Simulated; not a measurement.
Na₃AlO₃: competing structures

The calculation used DFT PBE, scalar-relativistic, plane waves, PAW. All cells share a 420 eV cutoff and Γ-centred k meshes spaced at most about 0.3 Å⁻¹ (2π included). No spin polarisation.

The zero of energy is the elements' standard structures at the same level (O₂ as a molecule); no fitted shifts are applied.

These are static total energies at zero pressure. The comparison covers the computed candidates alone. Kohn–Sham gaps at this level usually fall short of measured ones.

Invented guesses were relaxed alike, and ends that match in structure were merged. ΔE counts from the first row. Coordination counts O atoms around Al and Na (those within 1.25 times the shortest such distance or 1.15 times the sum of covalent radii; a plus sign parts nearer from farther groups; a slash parts the counts of unlike sites). The ends were matched against large subsets of the Crystallography Open Database and the Materials Project, so a missing match doesn't prove that a structure is unreported.

```
#                         reached from  type and space group  atoms  Å³/atom    coordination  ΔE (meV/atom)  gap on mesh (eV)  in databases
1  a cell proposed by chemical analogy         C2/m (No. 12)     14     14.3  Na 4/4+2, Al 4              0              2.52      no match
2                   Li3SbS3 type (R3m)         R3m (No. 160)      7     15.6      Na 4, Al 3            118              2.03      no match
3  a cell proposed by chemical analogy      P6_3/m (No. 176)     14     14.8    Na 4+1, Al 3            134              2.03      no match
```

The lowest: Space group C2/m (No. 12), monoclinic, a = 5.888 Å, b = 12.788 Å, c = 5.520 Å, β = 104.9°. Na on a site of symmetry 2 is surrounded by 4 O at 2.29–2.33 Å and 4 Na at 2.95–3.00 Å; Na on a site of symmetry m has 1 O at 2.28 Å, 3 O at 2.45–2.48 Å, 1 Na at 2.85 Å and 2 Al at 2.90 Å; Na on a second site of symmetry 2 has 2 O at 2.41 Å, 2 O at 2.62 Å, 2 O at 2.97 Å, 3 Al at 2.98–3.07 Å and 2 Na at 3.00 Å; around Al lie 4 O at 1.75–1.84 Å, 1 Al at 2.55 Å and 5 Na at 2.90–3.07 Å; around O on a site of symmetry 1 lie 1 Al at 1.75 Å and 5 Na at 2.29–2.62 Å; 1 more site not described. Its energy over the elements is −1.964 eV/atom. Whether it is stable depends on the other phases of the system, which aren't compared here. An observed structure of this formula, if there is one, may be missing.

```yaml
crystal:
  lattice:
    - [2.94411, -6.39411, 0.00000]
    - [2.94411, 6.39411, 0.00000]
    - [-1.41566, 0.00000, 5.33530]
  atoms:
    - { symbol: Na, position: [0.75988, 0.24012, 0.50000] }
    - { symbol: Na, position: [0.24012, 0.75988, 0.50000] }
    - { symbol: Na, position: [0.23337, 0.23337, 0.47072] }
    - { symbol: Na, position: [0.76663, 0.76663, 0.52928] }
    - { symbol: Na, position: [0.66729, 0.33270, 0.00000] }
    - { symbol: Na, position: [0.33270, 0.66729, 0.00000] }
    - { symbol: Al, position: [0.09968, 0.90032, 0.00000] }
    - { symbol: Al, position: [0.90032, 0.09968, 0.00000] }
    - { symbol: O, position: [0.96009, 0.62666, 0.76618] }
    - { symbol: O, position: [0.37334, 0.03991, 0.23382] }
    - { symbol: O, position: [0.85742, 0.85742, 0.15170] }
    - { symbol: O, position: [0.62666, 0.96009, 0.76618] }
    - { symbol: O, position: [0.03991, 0.37334, 0.23382] }
    - { symbol: O, position: [0.14258, 0.14258, 0.84830] }
```

The second: Space group R3m (No. 160), trigonal, a = 10.207 Å, c = 3.625 Å. Na is surrounded by 2 O at 2.26–2.30 Å, 2 O at 2.51 Å and 1 Al at 2.88 Å; Al has 3 O at 1.72 Å and 3 Na at 2.88 Å; O is surrounded by 1 Al at 1.72 Å, 2 Na at 2.26–2.30 Å and 2 Na at 2.51 Å. Counting O atoms around Al and Na, the first has Na 4/4+2, Al 4 and the second has Na 4, Al 3. Cells relaxed within their symmetry can be saddle points.

```yaml
crystal:
  lattice:
    - [5.10358, 2.94656, 1.20839]
    - [-5.10358, 2.94656, 1.20839]
    - [0.00000, -5.89311, 1.20839]
  atoms:
    - { symbol: Na, position: [0.04994, 0.57543, 0.57543] }
    - { symbol: Na, position: [0.57543, 0.04994, 0.57543] }
    - { symbol: Na, position: [0.57543, 0.57543, 0.04994] }
    - { symbol: Al, position: [0.92175, 0.92175, 0.92175] }
    - { symbol: O, position: [0.69851, 0.98943, 0.98943] }
    - { symbol: O, position: [0.98943, 0.69851, 0.98943] }
    - { symbol: O, position: [0.98943, 0.98943, 0.69851] }
```

Some structure types and database cells were kept out of the candidates from the start, so a known form may be missing.
